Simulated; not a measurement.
Below is a relaxed structure of V2O5. The cell was found from a structure generator's guess, not taken from experiment.

Method: DFT PBE, scalar-relativistic, plane waves, PAW. Cutoff 420 eV, Γ-centred mesh, Gaussian smearing, no spin polarisation.

```cif
data_structure
_symmetry_space_group_name_H-M 'P 1'
_symmetry_Int_Tables_number 1
_cell_length_a 5.1424
_cell_length_b 5.1424
_cell_length_c 5.1424
_cell_angle_alpha 104.985
_cell_angle_beta 99.896
_cell_angle_gamma 124.721
_cell_volume 98.86
loop_
_atom_site_label
_atom_site_type_symbol
_atom_site_fract_x
_atom_site_fract_y
_atom_site_fract_z
_atom_site_occupancy
V1 V 0.56663 0.56663 0.00000 1
V2 V 0.91162 0.41162 0.50000 1
O1 O 0.78143 0.55666 0.77523 1
O2 O 0.56718 0.35862 0.20856 1
O3 O 0.15005 0.35862 0.79144 1
O4 O 0.24455 0.74455 0.50000 1
O5 O 0.78143 0.00620 0.22477 1
```

Energies over the elements count from the elements' standard structures at the same level (O₂ as a molecule), with no fitted energy shifts.

**Question.** What space group does it have?

**Answer.** Imm2 (No. 44). Conventional cell: a = 6.262 Å, b = 6.618 Å, c = 4.771 Å. Around V on its first site lie 4 O at 1.70–1.74 Å; around V on its second site lie 1 O at 1.59 Å, 2 O at 1.83 Å and 2 O at 1.95 Å; O on a site of symmetry m has 2 V at 1.74–1.83 Å; O on a second site of symmetry m is surrounded by 1 V at 1.70 Å and 1 V at 1.95 Å; 1 more site not described.

**Question.** What is its formation energy per atom?

**Answer.** −2.305 eV/atom. A negative formation energy is needed for stability but isn't enough: competing phases decide.

**Question.** Is it a metal?

**Answer.** No, the gap on the 8×8×8 mesh is 1.26 eV.

The last run used an 8×8×8 mesh for its 7-atom cell and Gaussian smearing of 0.02 eV. Kohn–Sham gaps at this level usually fall short of measured ones. No Hubbard U is applied to the 3d shell of V. This cell was reached by moving the atoms of another relaxed cell at random and relaxing again, last within the group found; it had no such test of its own.

Wall time of the runs with 7 atoms in the input, where recorded: PBE single point, 1.6 s; PBE cell relaxation, 44 s. They ran on one thread of AMD EPYC 9R45 (Zen 5). Launch command: `dft run input.yaml --threads 1 --pin off --max-ram 2560MiB --backend cpu --events-out ev --progress --plain --runs-dir out`. Each time covers all that its run computed. The hosts were shared, so the times are rough. The program was a development build.
